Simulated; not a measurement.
Relaxing Zr5Sn3

Method: DFT PBE, scalar-relativistic, plane waves, PAW.

The start is a random cell of Zr5Sn3 with space group R32 (No. 155), drawn with lower limits on the distances.

The final relaxation ran on this input, with the default PAW datasets:

```yaml
crystal:
  lattice:
    - [2.9954820943, 1.7294423935, 6.4590726732]
    - [-2.9954820943, 1.7294423935, 6.4590726732]
    - [0.0, -3.458884787, 6.4590726732]
  atoms:
    - { symbol: Zr, position: [0.4341905498, 0.4341905498, 0.4341905498] }
    - { symbol: Zr, position: [0.5658094502, 0.5658094502, 0.5658094502] }
    - { symbol: Zr, position: [0.7016901213, 0.2983098787, 0.0] }
    - { symbol: Zr, position: [0.2983098787, 0.0, 0.7016901213] }
    - { symbol: Zr, position: [0.0, 0.7016901213, 0.2983098787] }
    - { symbol: Sn, position: [0.9941942089, 0.5, 0.0058057911] }
    - { symbol: Sn, position: [0.5, 0.0058057911, 0.9941942089] }
    - { symbol: Sn, position: [0.0058057911, 0.9941942089, 0.5] }
basis:
  ecutwfc: 420
kpoints:
  mp_grid: { grid: [9, 9, 9] }
hamiltonian:
  xc: pbe
scf:
  occupations: { method: gaussian, width: 0.1 }
output:
  forces: true
  stress: true
  eigenvalues: true
relax:
  adjacent_minimum: "off"
  f_tol: 0.01
  max_steps: 80
  cell: { stress_tol: 0.05 }
```

It can be run as:

```bash
dft run input.yaml --threads 1 --pin off --backend cpu --events-out ev --progress --plain --runs-dir out  # memory cap (--max-ram) not shown
```

The program printed at the end:

```
SCF converged after 7 iterations
Free energy (F): -38989.091314 eV
Harris-Foulkes:  -38989.091314 eV  (|F-HF|=7.28e-12)
Internal energy: -38989.055398 eV  (E = F + TS)
E sigma→0 (E₀):  -38989.073356 eV
Entropy (-TS):   -0.035916 eV (-4.490 meV/atom)
Fermi energy:    12.532935 eV
--- Per-component energies (eV) ---
  E_band       = -757.047677
  E_kinetic    = 2227.060076
  E_local      = -6123.026262  (includes V_loc(G=0)·N_el)
  E_nonlocal   = 311.512049
  E_hartree    = 2771.816816
  E_xc         = -1953.727910
  E_vxc        = -1240.497488  (∫ρ·V_xc dr)
  E_paw        = -27184.566823  (= ΣΔE_a)
  E_vpaw       = -1475.729803  (= ΣTr[D̂ρ^β])
  E_aug_tail   = 0.000125  (compensation charges beyond the density's cutoff)
  E_ewald      = -9038.123468
  E_smearing   = -0.035916  (= −TS)
  E_closure    =  0.000000  (closes the sum)
  Σ components = -38989.091314   (vs F -38989.091314, Δ=0.00e0)
--- Forces (eV/Å), atoms counted from 1 ---
  atom   1  Zr     0.00000000     0.00000000    -0.00027860
  atom   2  Zr     0.00000000     0.00000000     0.00027860
  atom   3  Zr    -0.00060287     0.00000000     0.00000000
  atom   4  Zr     0.00030143     0.00052210     0.00000000
  atom   5  Zr     0.00030143    -0.00052210     0.00000000
  atom   6  Sn     0.00054271     0.00094001     0.00000000
  atom   7  Sn     0.00054271    -0.00094001     0.00000000
  atom   8  Sn    -0.00108542     0.00000000     0.00000000
  max |Σ_I F_I| component: 8.35e-17 eV/Å
--- Stress (GPa, compression-positive) ---
        0.000302       0.000000       0.000000
        0.000000       0.000302       0.000000
        0.000000       0.000000      -0.013611
  P = ⅓ Tr σ = -0.0043 GPa (-0.043 kbar)
--- Relaxed structure (4 steps of the walk, 4 accepted, 1 SCFs on fresh bases) ---
  F+E_penalty+E_count = -38989.09131449 eV   max|allowed force component| = 1.085e-3 eV/Å   (the final SCF, on the basis selected at the relaxed cell)
  cell:  # Å, volume = 200.4167 Å³
    - [2.986319, 1.724152, 6.487403]
    - [-2.986319, 1.724152, 6.487403]
    - [0.000000, -3.448305, 6.487403]
  atoms:
    - { symbol: Zr, position: [0.433917, 0.433917, 0.433917] }
    - { symbol: Zr, position: [0.566083, 0.566083, 0.566083] }
    - { symbol: Zr, position: [0.699015, 0.300985, 0.000000] }
    - { symbol: Zr, position: [0.300985, 0.000000, 0.699015] }
    - { symbol: Zr, position: [0.000000, 0.699015, 0.300985] }
    - { symbol: Sn, position: [0.997454, 0.500000, 0.002546] }
    - { symbol: Sn, position: [0.500000, 0.002546, 0.997454] }
    - { symbol: Sn, position: [0.002546, 0.997454, 0.5] }
```

Absolute energies hang on the potentials; compare differences alone.

The result has space group R32 (No. 155). Zr on Wyckoff site c (2 atoms of the primitive cell) has 1 Zr at 2.57 Å, 3 Zr at 2.87 Å and 6 Sn at 3.24–3.27 Å; Zr on Wyckoff site d (3 atoms of the primitive cell) has 2 Zr at 2.87 Å, 2 Zr at 3.11 Å, 2 Sn at 3.37 Å and 4 Zr at 3.63 Å; around Sn lie 4 Sn at 2.99 Å and 6 Zr at 3.24–3.37 Å.

Against the elements it lies at 0.34 eV/atom. The zero of energy is the elements' standard structures at the same level; no fitted shifts are applied.

The k mesh leaves about 4 meV/atom of noise in metals.

A structure relaxed within its symmetry needn't be a true minimum.

Cost: 4 timed runs behind this (inputs of 2 to 8 atoms) took 6.6 s to 11 min of wall time each, on one thread (processor not recorded). The program was a development build.
